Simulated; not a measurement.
input.yaml

```yaml
crystal:
  lattice:
    - [-2.3355191668, 1.912255121, 1.7080270315]
    - [1.912255121, -2.3355191668, 1.7080270315]
    - [4.1809665913, 4.1809665913, -2.4832359067]
  atoms:
    - { symbol: Lu, position: [0.958393814, 0.041606186, 0.0] }
    - { symbol: Lu, position: [0.791606186, 0.208393814, 0.5] }
hamiltonian:
  xc: lda
  pseudopotentials:
    kind: paw
    paw:
      Lu: "pseudopotentials/Lu.paw"
basis:
  ecutwfc: 420
  fft_grid_basis: typed
kpoints:
  mp_grid: { grid: [14, 14, 7], shift: [0, 0, 0] }
magnetization:
  spin_polarized: false
scf:
  occupations: { method: fermi_dirac, width: 0.1 }
  lower_state_search: "off"
output:
  stress: true
```

Output

```
Warning: the record states the generating functional pbe (its physics header spells it `PBE`), which answers neither for hamiltonian.xc's functional nor for the lda family's — results may be inconsistent (PPs are generated against a specific XC)
band count auto-derived: 31 (N_el = 50.0; filled up to band 25; 30 by the electrons, moments and atoms)
Engine: dft, aarch64-unknown-linux-gnu
Pseudopotentials: kind: paw
Pseudopotential: Lu, paw, valence charge 25, recommended cutoff 420 eV (normal) 
Functional definition: SPW92
  exchange = slater_x
  correlation = pw_c
Crystal: 2 atoms, lattice volume = 56.204 Å³
Basis set: ecut = 420 eV, 1093 PW (Γ)
Bands: 31, of which v1, the nominal top of the filled ones, is band 25 counted from 1 (24 counted from 0)
Symmetry: 4 space group operations
Space group: C2/c (ITA 15), of the structure as read, at distance tolerance 3.8e-5 Å
k-points: 372 of 1372
Non-local potential: Lu, projectors of the file, l = 0: 3, l = 1: 2, l = 2: 2, l = 3: 3
PAW form: soft (Blöchl's): semilocal exchange-correlation on the pseudo side does not see the compensation charge
PAW frozen core: Lu, regenerated for the run's functional, and the local potential with it (the file was generated under x = pbe(κ = 0.804, μ = 0.2195149727645171), c = pbe(β = 0.06672455060314922))
PAW one-centre angular grid: Lu, 590 points (default); XC on 64 Gauss nodes
Initial density: superposition of atomic densities (neutral atoms: chi_scale 0, normalization atom), corrected by the library's trained network
Initial wavefunctions: pseudopotential atomic-orbital guess
Functional: x = slater, c = lda
SCF iter   1: F=—  HF=-28985.993449 eV  |F-HF|=—  |Δ(HF+E_count)|=         —  Δρ=3.54e-3  dr2=2.83e-3  ethr=1.77e-3  ⟨swp⟩=5.1  Hψ=48965  notcnv=0
SCF iter   2: F=—  HF=-28985.989170 eV  |F-HF|=—  |Δ(HF+E_count)|=   4.28e-3  Δρ=2.77e-3  dr2=2.43e-3  ethr=5.65e-6  ⟨swp⟩=3.2  Hψ=34039  notcnv=0
SCF iter   3: F=—  HF=-28985.987538 eV  |F-HF|=—  |Δ(HF+E_count)|=   1.63e-3  Δρ=1.87e-3  dr2=1.01e-3  ethr=4.86e-6  ⟨swp⟩=3.0  Hψ=27354  notcnv=0
SCF iter   4: F=—  HF=-28985.987639 eV  |F-HF|=—  |Δ(HF+E_count)|=   1.01e-4  Δρ=4.44e-4  dr2=1.08e-4  ethr=2.02e-6  ⟨swp⟩=2.0  Hψ=20708  notcnv=0
SCF iter   5: F=—  HF=-28985.987580 eV  |F-HF|=—  |Δ(HF+E_count)|=   5.89e-5  Δρ=1.24e-4  dr2=6.88e-6  ethr=2.17e-7  ⟨swp⟩=3.0  Hψ=29476  notcnv=0
SCF iter   6: F=—  HF=-28985.987581 eV  |F-HF|=—  |Δ(HF+E_count)|=   4.01e-7  Δρ=2.74e-5  dr2=3.62e-7  ethr=1.38e-8  ⟨swp⟩=2.8  Hψ=25156  notcnv=0
SCF iter   7: F=—  HF=-28985.987579 eV  |F-HF|=—  |Δ(HF+E_count)|=   1.97e-6  Δρ=7.71e-6  dr2=1.38e-8  ethr=2.00e-10  ⟨swp⟩=8.0  Hψ=71613  notcnv=0
SCF iter   8: F=-28985.987579 eV  HF=-28985.987579 eV  |F-HF|=1.94e-8  |Δ(HF+E_count)|=   1.59e-8  Δρ=3.58e-6  dr2=2.30e-9  ethr=2.77e-11  ⟨swp⟩=5.2  Hψ=49584  notcnv=0
SCF 1 converged in 8 iterations: F = -28985.987579 eV  dr2 = 2.30e-9
SCF converged after 8 iterations
Free energy (F): -28985.987579 eV
Harris-Foulkes:  -28985.987579 eV  (|F-HF|=1.94e-8)
Internal energy: -28985.884657 eV  (E = F + TS)
E sigma→0 (E₀):  -28985.936118 eV
Entropy (-TS):   -0.102922 eV (-51.461 meV/atom)
Fermi energy:    13.956890 eV
--- Per-component energies (eV) ---
  E_band       = 5.598281
  E_kinetic    = 837.914745
  E_local      = -13324.349217  (includes V_loc(G=0)·N_el)
  E_nonlocal   = 1177.031951
  E_hartree    = 5570.929140
  E_xc         = -431.576220
  E_vxc        = -514.216725  (∫ρ·V_xc dr)
  E_paw        = -14273.787095  (= ΣΔE_a)
  E_vpaw       = 687.361418  (= ΣTr[D̂ρ^β])
  E_aug_tail   = 0.000060  (compensation charges beyond the density's cutoff)
  E_ewald      = -8546.685290
  E_core_change = 4.637270  (= ΣΔE_core)
  E_smearing   = -0.102922  (= −TS)
  E_closure    = 0.000000  (closes the sum)
  Σ components = -28985.987579   (vs F -28985.987579, Δ=0.00e0)
--- Stress (GPa, compression-positive) ---
       -3.667959      -0.015844      -0.011081
       -0.015844      -3.667959      -0.011081
       -0.011081      -0.011081      -3.652363
  P = ⅓ Tr σ = -3.6628 GPa (-36.628 kbar)
```

Cost: the run behind this (2 atoms in its input) took 40 s on 2 threads (processor not recorded). The program was a development build.
